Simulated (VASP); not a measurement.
Crystal: AlCl.

```xyz
2
Lattice="0.0000 2.8486 2.8486 2.8486 0.0000 2.8486 2.8486 2.8486 0.0000" Properties=species:S:1:pos:R:3 pbc="T T T"
Al    2.8486    2.8486    2.8486
Cl    0.0000    0.0000    0.0000
```

The cell was built by a generator and needn't be a form met in nature.

* Program: VASP 6.6.1
* Task: relaxation of cell and atoms
* Functional: PBE
* Dispersion: dDsC
* Potentials or basis: VASP PAW PBE potentials, release 64 (Al, Cl)
* Cutoff: 600 eV
* k mesh: 8 × 8 × 8
* Occupations: fermi-dirac, width 0.05 eV
* Spin: no spin polarisation

At the start: pressure 3.6 GPa; volume 23.12 Å³/atom.

Problem. How do energy, volume and symmetry change on relaxing?

Solution. Over 6 steps the energy falls by 51.8 meV/atom and the volume is 26.16 Å³/atom (+13.2 %); space group Fm-3m (No. 225, to 0.05 Å).

The path:
| step | energy change (eV) | largest force (eV/Å) | pressure (GPa) | volume (Å³) |
| --- | --- | --- | --- | --- |
| 1 | 0.0000 | 0.0000 | 3.56 | 46.23 |
| 2 | -0.0774 | 0.0000 | 1.24 | 49.76 |
| 3 | -0.0841 | 0.0000 | 0.98 | 50.24 |
| 4 | -0.0950 | 0.0000 | 0.51 | 51.21 |
| 5 | -0.1077 | 0.0000 | -0.38 | 53.19 |
| 6 | -0.1037 | 0.0000 | 0.01 | 52.32 |

Final structure:
```xyz
2
Lattice="0.0000 2.9685 2.9685 2.9685 0.0000 2.9685 2.9685 2.9685 0.0000" Properties=species:S:1:pos:R:3 pbc="T T T"
Al    2.9685    2.9685    2.9685
Cl    0.0000    0.0000    0.0000
```

Timing: the VASP run behind this (2 atoms in its input) needed 56 s of wall time on one MPI rank of Intel Xeon Platinum 8488C (Sapphire Rapids). Command: `mpirun -np 1 vasp_std > vasp.out`. The host was shared with other jobs.
